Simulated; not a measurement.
All numbers below come from DFT PBE, scalar-relativistic, plane waves, PAW. Settings: cutoff 420 eV, Γ-centred meshes spaced at most about 0.3 Å⁻¹, and about 0.25 Å⁻¹ or finer for metals (2π included), Gaussian smearing. No spin polarisation.

All energies are static (0 K, no zero-point motion).

**Question.** Order these relaxed structures of Y₂Si₃O by energy, lowest first, with the energy over the lowest of them.
A.

```cif
data_structure
_symmetry_space_group_name_H-M 'P-3m1'
_symmetry_Int_Tables_number 164
_cell_length_a 4.0357
_cell_length_b 4.0357
_cell_length_c 7.3237
_cell_angle_alpha 90.000
_cell_angle_beta 90.000
_cell_angle_gamma 120.000
_cell_volume 103.30
loop_
_atom_site_label
_atom_site_type_symbol
_atom_site_symmetry_multiplicity
_atom_site_Wyckoff_symbol
_atom_site_fract_x
_atom_site_fract_y
_atom_site_fract_z
_atom_site_occupancy
Y1 Y 2 d 0.66667 0.33333 0.82246 1
Si1 Si 2 d 0.66667 0.33333 0.41268 1
Si2 Si 1 b 0.00000 0.00000 0.50000 1
O1 O 1 a 0.00000 0.00000 0.00000 1
```

B.

```cif
data_structure
_symmetry_space_group_name_H-M 'P-6m2'
_symmetry_Int_Tables_number 187
_cell_length_a 3.9629
_cell_length_b 3.9629
_cell_length_c 7.8574
_cell_angle_alpha 90.000
_cell_angle_beta 90.000
_cell_angle_gamma 120.000
_cell_volume 106.87
loop_
_atom_site_label
_atom_site_type_symbol
_atom_site_symmetry_multiplicity
_atom_site_Wyckoff_symbol
_atom_site_fract_x
_atom_site_fract_y
_atom_site_fract_z
_atom_site_occupancy
Y1 Y 2 h 0.33333 0.66667 0.24712 1
Si1 Si 1 f 0.66667 0.33333 0.50000 1
Si2 Si 1 a 0.00000 0.00000 0.00000 1
Si3 Si 1 b 0.00000 0.00000 0.50000 1
O1 O 1 e 0.66667 0.33333 0.00000 1
```

**Answer.** A (0 meV/atom), B (194 meV/atom). Forms: A P-3m1; B P-6m2. Counting Si or Y atoms around O (for each partner element, those within 1.25 times its shortest distance or 1.15 times the sum of covalent radii, where it is the nearest in units of that sum or under 1.3): A has O 6; B has O 9. A and B both hold Si–Si nets. Both come from invented guesses. Shaken at random and relaxed again, A falls into a cell with space group C2/m (No. 12), 255 meV/atom lower and the lowest form computed, so it is a saddle point or a shallow minimum.

Cells without such a test can be saddle points. Some candidate types were left out of the draw beforehand, so a known form may be missing.
